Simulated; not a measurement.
Theory: DFT PBE, scalar-relativistic, plane waves, PAW. All cells share a 420 eV cutoff and Γ-centred k meshes spaced at most about 0.3 Å⁻¹ (about 0.25 or finer for metals, 2π included). No spin polarisation.

All energies are static (0 K, no zero-point motion).

Two forms of Al3B2N were relaxed alike.

1.

```
CELL_PARAMETERS angstrom
3.47750 -3.60893 0.00000
3.47750 3.60893 0.00000
0.00000 0.00000 2.99521
ATOMIC_POSITIONS crystal
Al 0.00000 0.00000 0.00000
Al 0.50000 0.00000 0.50000
Al 0.00000 0.50000 0.50000
B 0.31196 0.68804 0.00000
B 0.68804 0.31196 0.00000
N 0.50000 0.50000 0.00000
```

2.

```
CELL_PARAMETERS angstrom
2.72825 1.57515 2.49312
-2.72825 1.57515 2.49312
0.00000 -3.15031 2.49312
ATOMIC_POSITIONS crystal
Al 0.00000 0.50000 0.00000
Al 0.50000 0.00000 0.00000
Al 0.00000 0.00000 0.50000
B 0.60928 0.60928 0.60928
B 0.39072 0.39072 0.39072
N 0.00000 0.00000 0.00000
```

Task: Which is lower in energy, and by how much?

Result: Cell 2 is lower, by 64 meV/atom. Cell 1 has space group Cmmm (No. 65), 12.5 Å³/atom and no gap on its mesh; cell 2 has space group R-3m (No. 166), 10.7 Å³/atom and no gap. Counting B or N atoms around Al (for each partner element, those within 1.25 times its shortest distance or 1.15 times the sum of covalent radii, where it is the nearest in units of that sum or under 1.3; a plus sign parts groups by distance over the sum of covalent radii; a slash parts the counts of unlike sites), cell 1 has Al 2/4 and cell 2 has Al 4+4. Cell 2 holds B–B pairs (shortest 1.63 Å); in cell 1 the shortest B–B distance is 2.71 Å. The denser one is the lower, and pressure would at first widen the difference. Even the lower one lies +0.18 eV/atom against the reference forms of the elements (uncorrected), so neither is stable at this level. In cell 1, Al on a site of symmetry mmm has 2 B at 2.25 Å; B is surrounded by 1 N at 1.36 Å and 5 Al at 2.25–2.34 Å; N has 2 B at 1.36 Å; 1 more site not described. In cell 2, around Al lie 2 N at 2.01 Å, 2 B at 2.30 Å, 4 Al at 2.73 Å and 4 B at 2.85 Å; B has 1 B at 1.63 Å and 3 Al at 2.30 Å; N has 6 Al at 2.01 Å. Both come from invented guesses.

Cells relaxed within their symmetry can be saddle points.
